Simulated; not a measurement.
## Is this KBr structure a true minimum?

The cell was found from a structure generator's guess, not taken from experiment.

Method: DFT PBE, scalar-relativistic, plane waves, PAW. Settings: cutoff 420 eV, Γ-centred mesh 6×6×4 on the computed 4-atom cell, Gaussian smearing of 0.02 eV; no spin polarisation.

The cell below (4 atoms, space group P6_3/mmc (No. 194)) is relaxed within its symmetry.

```
K Br
1.0
     4.63471    0.00000    0.00000
    -2.31736    4.01378    0.00000
     0.00000    0.00000    8.12416
K Br
2 2
Direct
  0.00000 0.00000 0.50000
  0.00000 0.00000 0.00000
  0.66667 0.33333 0.75000
  0.33333 0.66667 0.25000
```

For the test a repeat of it with 8 atoms (edges 4.63, 8.03, 8.12 Å) was strained at random (σ = 1.5 % a component), the atoms were moved at random (σ = 0.05 Å), and all was relaxed again on a coarse 4×2×2 mesh (in the run’s order of axes) with 0.10 eV smearing, with no symmetry imposed.

Task: Does it come back?

Result: It returns, within 1 meV/atom of the unmoved cell on that mesh and with the same symmetry when read at 0.1 Å (P-1 at 0.01 Å, so small strains and shifts remain). No instability shows in this cell; modes of other wave vectors, which need another repeat, aren't tested.

Wall-clock times, where recorded: PBE single point (8 atoms), 4 s; PBE cell relaxation (2 runs, 4 to 8 atoms), 7.6 to 19 s each. They ran on one thread of Intel Xeon 6975P-C (Granite Rapids). This isn't a like-for-like benchmark. The hosts were shared, and the program was a development build.
